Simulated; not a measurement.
## What a trial cell of Rb2GeF6 relaxes into

Computed with DFT PBE, scalar-relativistic, plane waves, PAW. Cutoff 420 eV, Γ-centred k mesh, Gaussian smearing, no spin polarisation in the final step.

The start puts Rb2GeF6 on the sites of a reported Li2ZrF6 cell (P-31m, No. 162), with Ge in place of Zr, Rb in place of Li, at a guessed volume.

```
Rb Ge F
1.0
     5.58214    0.00000    0.00000
    -2.79107    4.83427    0.00000
     0.00000    0.00000    5.22344
Rb Ge F
2 1 6
Cartesian
  0.0000 3.2228 2.6117
  2.7911 1.6114 2.6117
  0.0000 0.0000 0.0000
  1.8589 0.0000 1.2536
  -0.9294 1.6098 1.2536
  1.8616 3.2245 1.2536
  -1.8616 3.2245 3.9698
  3.7233 0.0000 3.9698
  0.9294 1.6098 3.9698
```

Cell and atoms relax at zero pressure; the relaxation can't lower the symmetry of the start. After a coarse first stage the cell is made exact in the group found at 0.06 Å.

Energies over the elements count from the elements' standard structures at the same level (F₂ as a molecule), with no empirical corrections.

What does it relax into?

It keeps P-31m (No. 162), but not the shape of the type it started on. Conventional cell: a = 6.279 Å, c = 5.044 Å. Around Rb lie 6 F at 2.85 Å; around Ge lie 6 F at 1.84 Å; F has 1 Ge at 1.84 Å.

```cif
data_structure
_symmetry_space_group_name_H-M 'P-31m'
_symmetry_Int_Tables_number 162
_cell_length_a 6.2786
_cell_length_b 6.2786
_cell_length_c 5.0442
_cell_angle_alpha 90.000
_cell_angle_beta 90.000
_cell_angle_gamma 120.000
_cell_volume 172.21
loop_
_atom_site_label
_atom_site_type_symbol
_atom_site_symmetry_multiplicity
_atom_site_Wyckoff_symbol
_atom_site_fract_x
_atom_site_fract_y
_atom_site_fract_z
_atom_site_occupancy
Rb1 Rb 2 d 0.33333 0.66667 0.50000 1
Ge1 Ge 1 a 0.00000 0.00000 0.00000 1
F1 F 6 k 0.24110 0.00000 0.20703 1
```

What are its volume, energy, density and gap?

The volume per atom is 19.13 Å³. The density is 3.45 g/cm³ and the energy over the elements is -2.688 eV/atom. The gap on the 6×6×6 mesh is 5.70 eV.

The final run used a 6×6×6 mesh on its 9-atom cell and 0.02 eV smearing. A structure relaxed within its symmetry needn't be a true minimum. The steps took of the order of 120 core-seconds in all.

Cost: 3 runs of about 2 core-minutes in all, on Intel Xeon 6975P-C (Granite Rapids) (shared hosts).